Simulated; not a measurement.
Single sheet of Y2C (a trial structure of the M2X type):

```xyz
3
Lattice="3.5215 0.0000 0.0000 -1.7608 3.0497 0.0000 0.0000 0.0000 30.0000" Properties=species:S:1:pos:R:3 pbc="T T F"
Y     0.0000    2.0332   16.3545
Y     1.7608    1.0166   13.6455
C     0.0000    0.0000   15.0000
```

The calculation used DFT PBE+D3(BJ), scalar-relativistic, plane waves, PAW. Settings: cutoff 420 eV, Γ-centred mesh 15×15×1 on the computed 6-atom cell, Gaussian smearing of 0.10 eV; no spin polarisation. The sheet is isolated along c (Coulomb cut-off).

Two copies are stacked at this cell; shifts count in fractions of a and b, turns are about the origin, and heights relax. Binding counts from two free sheets, negative where bound; one atom of each layer keeps its place in the plane.

Q: Order the stackings from most to least strongly bound.
A. Upper layer turned by 180 degrees and shifted by (0.333, 0.667)
B. Upper layer turned by 180 degrees and shifted by (0.5, 0)
C. Upper layer turned by 180 degrees and shifted by (0.667, 0.333)
D. Upper layer shifted by (0.667, 0.333)
E. Upper layer shifted by (0.5, 0)
F. Upper layer turned by 180 degrees and shifted by (0, 0)
G. Upper layer shifted by (0.333, 0.667)
H. Upper layer shifted by (0, 0)

A: G (-125.6 meV/Å²), A (-123.7 meV/Å²), C (-123.7 meV/Å²), B (-122.2 meV/Å²), H (-121.1 meV/Å²), E (-119.7 meV/Å²), D (-113.6 meV/Å²), F (-112.5 meV/Å²).

Wall time of the runs, where recorded: PBE+D3(BJ) cell relaxation (3 atoms), 52 s; PBE+D3(BJ) relaxation (8 runs, 6 atoms), 2.3 to 7.7 min each. They ran on one thread (processor not recorded). Launch command of the longest: `dft run input.yaml --threads 1 --pin off --max-ram 3072MiB --backend cpu --events-out ev --progress --plain --runs-dir out`. This isn't a like-for-like benchmark. The program was a development build.
